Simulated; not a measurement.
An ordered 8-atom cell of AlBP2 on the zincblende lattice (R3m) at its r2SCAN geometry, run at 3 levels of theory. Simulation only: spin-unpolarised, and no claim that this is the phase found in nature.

The r2SCAN input:
```yaml
crystal:
  lattice:
    - [1.7650201939, 1.0190348839, 11.8478168162]
    - [-1.7650201939, 1.0190348839, 11.8478168162]
    - [0.0, -2.0380697683, 11.8478168161]
  atoms:
    - { symbol: B, position: [0.9956264971, -0.0043735029, -0.0043735029] }
    - { symbol: B, position: [0.2564856049, 0.2564856049, 0.2564856049] }
    - { symbol: Al, position: [0.5057007633, 0.5057007633, 0.5057007633] }
    - { symbol: Al, position: [0.7455186018, 0.7455186018, 0.7455186018] }
    - { symbol: P, position: [0.3116321488, 0.3116321488, 0.3116321488] }
    - { symbol: P, position: [0.5724468967, 0.5724468967, 0.5724468967] }
    - { symbol: P, position: [0.8113586186, 0.8113586186, 0.8113586186] }
    - { symbol: P, position: [0.0512308688, 0.0512308688, 0.0512308688] }
kpoints:
  mp_grid: { grid: [8, 8, 8] }
  band_path:
    path:
      - [0.0, 0.0, 0.0]
      - [-0.5, -0.5, -0.5]
      - [-0.5, -0.1715985203, -0.8284014797]
      - [-0.1715985203, 0.1715985203, -0.5]
      - [0.0, 0.0, -0.5]
      - [0.0, 0.3357992602, -0.3357992602]
      - [-0.3357992602, 0.0, -0.6642007398]
      - [-0.5, 0.0, -0.5]
      - [0.0, 0.5, 0.5]
    npoints: 1
hamiltonian:
  xc: r2scan
scf:
  occupations: { method: fixed }
  n_extra_bands: 6
output:
  forces: true
  stress: true
  eigenvalues: true
  write_density: true
  write_potential: true
  elf: true
  volumetric_format: npy
```

Main results, then, where recorded, the levels near the gap in eV from the Fermi energy (columns number the bands from 0), one row a point of the path (Γ, T, H₂, H₀, L, S₀, S₂, F, F):
```
Crystal: 8 atoms, lattice volume = 127.858 Å³
Symmetry: 6 space group operations
Space group: R3m (ITA 160)
```
```
Basis set: ecut = 500 eV, 3253 PW (Γ), FFT grids on a1−a2, a2, −a2+a3
k-points: 65 of 512 (time reversal used)
SCF 1 converged in 7 iterations: F = -4433.237679 eV  dr2 = 1.01e-8
Free energy (F): -4433.237679 eV
Fermi energy:    7.195330 eV
--- Forces (eV/Å), atoms counted from 1 ---
  atom   1  B       0.00000      0.00000      0.00348
  atom   2  B       0.00000      0.00000    -0.00202
  atom   3  Al      0.00000      0.00000    -0.00072
  atom   4  Al      0.00000      0.00000      0.00207
  atom   5  P       0.00000      0.00000      0.00149
  atom   6  P       0.00000      0.00000    -0.00242
  atom   7  P       0.00000      0.00000    -0.00149
  atom   8  P       0.00000      0.00000    -0.00030
--- Stress (GPa, compression-positive) ---
        0.039756       0.000000       0.000000
        0.000000       0.039756       0.000000
        0.000000       0.000000      -0.020201
  P = ⅓ Tr σ = 0.0198 GPa (0.198 kbar)
```
```tsv
band_13	band_14	band_15	band_16	band_17	band_18
-0.487	0.000	0.000	1.553	2.215	2.737
-0.435	-0.059	-0.059	1.544	2.281	3.005
-3.433	-3.196	-2.847	2.115	2.423	3.031
-3.433	-3.196	-2.847	2.115	2.423	3.031
-2.776	-1.984	-1.427	1.118	1.624	2.213
-3.342	-3.246	-2.816	2.061	2.604	2.814
-3.342	-3.246	-2.816	2.061	2.604	2.814
-2.117	-2.074	-1.308	0.926	1.192	1.964
-2.117	-2.074	-1.308	0.926	1.192	1.964
```

r2SCAN gives an indirect gap of 0.93 eV, from Γ to F; the least direct gap is 1.55 eV at Γ.

HSE06. Against the first input these blocks differ (the band path and keys that only write files left aside):
```yaml
kpoints:
  mp_grid: { grid: [6, 6, 6] }
hamiltonian:
  xc: hse06
```

```
Basis set: ecut = 420 eV, 2463 PW (Γ), FFT grids on a1−a3, a2−a3, a3
k-points: 32 of 216 (time reversal used)
SCF 1 stopped early in 7 iterations: F = -4411.543965 eV  dr2 = 1.58e-6
Exchange kernel: α = 0.2500, screened, ω = 0.2079 Å⁻¹, Wigner–Seitz truncation, v(0) = 1046.1357 eV·Å³, q-mesh 6×6×6
SCF 2 stopped early in 8 iterations: F = -4414.805764 eV  dr2 = 5.24e-7
hybrid outer 1: dexx = +1.286e-2 eV, tail = 8.30e-6 eV
SCF 3 converged in 5 iterations: F = -4414.805799 eV  dr2 = 8.71e-10
hybrid outer 2: dexx = +4.075e-7 eV, tail = 3.01e-9 eV, Δε = 1.02e-3 eV, ΔF = 3.72e-3 eV/Å
Free energy (F): -4414.805799 eV
Fermi energy:    6.882431 eV
--- Forces (eV/Å), atoms counted from 1 ---
  atom   1  B       0.00000      0.00000    -0.04907
  atom   2  B       0.00000      0.00000    -0.05753
  atom   3  Al      0.00000      0.00000      0.01765
  atom   4  Al      0.00000      0.00000    -0.01054
  atom   5  P       0.00000      0.00000      0.05937
  atom   6  P       0.00000      0.00000      0.10967
  atom   7  P       0.00000      0.00000    -0.00624
  atom   8  P       0.00000      0.00000    -0.06327
--- Stress (GPa, compression-positive) ---
       -0.825150       0.000000       0.000000
        0.000000      -0.825150       0.000000
        0.000000       0.000000      -0.620990
  P = ⅓ Tr σ = -0.7571 GPa (-7.571 kbar)
```
```tsv
band_13	band_14	band_15	band_16	band_17	band_18
-0.516	0.000	0.000	2.114	2.769	3.304
-0.465	-0.055	-0.055	2.106	2.871	3.487
-3.588	-3.322	-2.952	2.548	2.861	3.479
-3.588	-3.322	-2.952	2.548	2.861	3.479
-2.900	-2.086	-1.496	1.601	2.013	2.718
-3.495	-3.365	-2.920	2.494	3.035	3.272
-3.495	-3.365	-2.920	2.494	3.035	3.272
-2.232	-2.150	-1.373	1.305	1.690	2.478
-2.232	-2.150	-1.373	1.305	1.690	2.478
```

The HSE06 gap is indirect, 1.31 eV (Γ to F), below the direct gap of 2.11 eV at Γ. The mean pressure at these positions is -0.8 GPa, compression counted positive. The stress of a hybrid is loosely converged here.

PBE0. Against the first input these blocks differ (the band path and keys that only write files left aside):
```yaml
kpoints:
  mp_grid: { grid: [6, 6, 6] }
hamiltonian:
  xc: pbe0
```

```
Basis set: ecut = 420 eV, 2463 PW (Γ), FFT grids on a1−a3, a2−a3, a3
k-points: 32 of 216 (time reversal used)
SCF 1 stopped early in 7 iterations: F = -4411.546314 eV  dr2 = 1.57e-6
SCF 2 stopped early in 7 iterations: F = -4415.963416 eV  dr2 = 5.05e-6
hybrid outer 1: dexx = +2.118e-2 eV, tail = 2.16e-5 eV
SCF 3 converged in 6 iterations: F = -4415.963524 eV  dr2 = 3.89e-10
hybrid outer 2: dexx = +1.993e-6 eV, tail = 4.36e-9 eV, Δε = 1.85e-3 eV, ΔF = 2.12e-3 eV/Å
Free energy (F): -4415.963524 eV
Fermi energy:    6.533479 eV
--- Forces (eV/Å), atoms counted from 1 ---
  atom   1  B       0.00000      0.00000    -0.05240
  atom   2  B       0.00000      0.00000    -0.06110
  atom   3  Al      0.00000      0.00000      0.01412
  atom   4  Al      0.00000      0.00000    -0.01832
  atom   5  P       0.00000      0.00000      0.06508
  atom   6  P       0.00000      0.00000      0.10526
  atom   7  P       0.00000      0.00000    -0.00237
  atom   8  P       0.00000      0.00000    -0.05026
--- Stress (GPa, compression-positive) ---
       -0.960613       0.000000       0.000000
        0.000000      -0.960613       0.000000
        0.000000       0.000000      -0.736762
  P = ⅓ Tr σ = -0.8860 GPa (-8.860 kbar)
```
```tsv
band_13	band_14	band_15	band_16	band_17	band_18
-0.530	0.000	0.000	2.807	3.461	3.998
-0.477	-0.057	-0.057	2.799	3.565	4.186
-3.630	-3.356	-2.980	3.241	3.556	4.184
-3.630	-3.356	-2.980	3.241	3.556	4.184
-2.933	-2.111	-1.514	2.296	2.703	3.418
-3.534	-3.401	-2.948	3.185	3.734	3.972
-3.534	-3.401	-2.948	3.185	3.734	3.972
-2.260	-2.166	-1.388	1.987	2.386	3.171
-2.260	-2.166	-1.388	1.987	2.386	3.171
```

The PBE0 gap is indirect, 1.99 eV (Γ to F), below the direct gap of 2.81 eV at Γ. The mean pressure at these positions is -0.9 GPa, compression counted positive. The stress of a hybrid is loosely converged here.

The hybrids run on coarser meshes, which limits their stresses and small splittings of levels.

Totals of different functionals can't be compared.

Wall-clock times with 8 atoms in the input: PBE band structure, 6.8 s; r2SCAN single point, 14 s; PBE relaxation, 29 s; r2SCAN relaxation, 36 s; PBE0 single point, 4.2 min; HSE06 single point, 4.2 min. They ran on 4 threads of Arm Neoverse V2. Launch command: `dft run input.yaml --threads 4 --pin off --max-ram 6451MiB --backend cpu --events-out ev --progress --plain --runs-dir out`. This isn't a like-for-like benchmark. The hosts were shared, and the program was a development build.
